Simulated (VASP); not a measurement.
Write the native input for VASP 6.6.1 that does the following.

```
Task                   : relaxation of cell and atoms
Functional             : PBE
Potentials or basis    : VASP PAW PBE potentials, release 64 (Mg, Se)
Cutoff                 : 520 eV
k mesh                 : 3 × 3 × 3
Occupations            : gaussian, width 0.15 eV
Spin                   : no spin polarisation
Further INCAR settings : PREC = Normal; ALGO = Fast; EDIFF = 0.0001; IBRION = 2; EDIFFG = -0.08; NSW = 24; ISIF = 3
```

The structure of MgSe lies in POSCAR:

```
MgSe
1.0
    4.7900153900      0.0000000000      0.0000000000
    0.0000000000      4.7900153900      0.0000000000
    0.0000000000      0.0000000000      4.7900153900
Mg Se
3 3
Direct
    0.5000000000      0.5000000000      0.0000000000
    0.5000000000      0.0000000000      0.5000000000
    0.0000000000      0.5000000000      0.5000000000
    0.0000000000      0.0000000000      0.5000000000
    0.0000000000      0.5000000000      0.0000000000
    0.5000000000      0.0000000000      0.0000000000
```

The cell was built by a generator and needn't be a form met in nature.

One way to write it, as run:

INCAR

```
SYSTEM = MgSe
PREC = Normal
ENCUT = 520
EDIFF = 1E-4
ISMEAR = 0
SIGMA = 0.15
LREAL = .False.
LASPH = .True.
NELM = 60
ALGO = Fast
ISIF = 3
LWAVE = .False.
LCHARG = .False.
GGA = PE
IBRION = 2
NSW = 24
EDIFFG = -0.08
KPAR = 2
```

KPOINTS

```
regular mesh
0
Gamma
  3 3 3
  0 0 0
```

Potentials or basis: VASP PAW PBE potentials, release 64 (Mg, Se).

Launch:

```sh
$ cat potpaw_PBE.64/Mg/POTCAR potpaw_PBE.64/Se/POTCAR > POTCAR
$ mpirun -np 2 vasp_std > vasp.out
```

Results of the run:

| Item | Value |
| --- | --- |
| Relaxed volume | 24.58 Å³/atom |
| Relaxed cell | a = 5.284 Å, b = 5.284 Å, c = 5.284 Å, α = 90.00°, β = 90.00°, γ = 90.00° |
| Space group after relaxing (to 0.05 Å) | Pm-3m (No. 221) |
| Energy gained by relaxing | 407.4 meV/atom |
| Ionic steps | 3 |
| Pressure after relaxing | 0.3 GPa |
| Band gap on the k mesh | none (metal or under the smearing width) |

Caveat: the k mesh is coarse (spacing up to 0.44 Å⁻¹), so the values aren't converged; the volume moved by over 15 % at a fixed basis, so the end points are rough.

It took 12 s on 2 MPI ranks on Intel(R) Xeon(R) 6975P-C (Granite Rapids), with other jobs on the host, peak memory 0.14 GiB a rank.
